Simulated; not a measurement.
**Tl4Te under compression: one row to predict**

The cell was found from a structure generator's guess, not taken from experiment.

Level of theory: DFT PBE, scalar-relativistic, plane waves, PAW. The final run on the 5-atom cell used 420 eV, a Γ-centred 6×6×6 mesh, 0.10 eV smearing and no spin polarisation.

```yaml
crystal:
  lattice:
    - [2.83243, 1.63530, 6.16524]
    - [-2.83243, 1.63530, 6.16524]
    - [0.00000, -3.27060, 6.16524]
  atoms:
    - { symbol: Tl, position: [0.10489, 0.10489, 0.10489] }
    - { symbol: Tl, position: [0.89511, 0.89511, 0.89511] }
    - { symbol: Tl, position: [0.67388, 0.67388, 0.67388] }
    - { symbol: Tl, position: [0.32612, 0.32612, 0.32612] }
    - { symbol: Te, position: [0.50000, 0.50000, 0.50000] }
```

The cell was set to several volumes, with shape and atoms relaxed at each where symmetry leaves them free. Pressure is positive in compression, and energies count from the lowest row. No row has a gap on its mesh.

| row | V (Å³/atom) | P (GPa) | ΔE (meV/atom) |
| --- | --- | --- | --- |
| 1 | 30.156 | 2.88 | 31.6 |
| 2 | 31.184 | ? | ? |
| 3 | 32.212 | 1.17 | 7.2 |
| 4 | 33.240 | 0.54 | 1.7 |
| 5 | 34.268 | 0.01 | 0.0 |
| 6 | 35.296 | -0.44 | 1.5 |
| 7 | 36.324 | -0.81 | 5.6 |
| 8 | 37.695 | -1.21 | 14.3 |

Problem. Find B = −V·ΔP/ΔV from rows 4 and 6 and from rows 1 and 3, and from the two its slope B′ and its value B0 at zero pressure.

Solution. Rows 4 and 6 give −(33.240 + 35.296)/2 × (-0.44 − (0.54))/(35.296 − 33.240) = 16.3 GPa at a mean pressure of 0.05 GPa. Rows 1 and 3 give −(30.156 + 32.212)/2 × (1.17 − (2.88))/(32.212 − 30.156) = 25.9 GPa at a mean pressure of 2.02 GPa. So B′ = (25.9 − 16.3)/(2.02 − (0.05)) = 4.87 and B0 = 16.3 − 4.87 × (0.05) = 16.1 GPa. A third-order Birch–Murnaghan fit to all the energies gives B0 = 16.0 GPa and B′ = 4.7.

Problem. Estimate the pressure and energy of row 2.

Solution. From row 5, V0 = 34.268 × (1 + (0.01)/16.1) = 34.289 Å³/atom. Murnaghan's form P = (B0/B′)·[(V0/V)^B′ − 1] gives (16.1/4.87) × [(34.289/31.184)^4.87 − 1] = 1.94 GPa; the computed pressure is 1.87 GPa, so the estimate is off by +0.07 GPa. The work of compression from row 3, with the mean of the two pressures, gives ΔE = 7.2 + (1.94 + 1.17)/2 × (32.212 − 31.184)/160.2 × 1000 = 17.2 meV/atom (1 eV/Å³ = 160.2 GPa); the computed value is 16.6 meV/atom.

Spin–orbit coupling, which can matter for Te and Tl, is left out. All volumes keep the k mesh of the relaxed cell. A later test with randomly moved atoms came back to the same energy, though modes that don't fit the test's cell weren't probed.

Wall-clock times with 5 atoms in the input, where recorded: PBE fixed-volume relaxation (7 runs), 48 to 75 s each; PBE cell relaxation (2 runs), 17 s to 2.2 min each. They ran on one thread of Arm Neoverse V1. Launch command: `dft run input.yaml --threads 1 --pin off --max-ram 2560MiB --backend cpu --events-out ev --progress --plain --runs-dir out`. Each time covers all that its run computed. The hosts were shared, and the program was a development build.
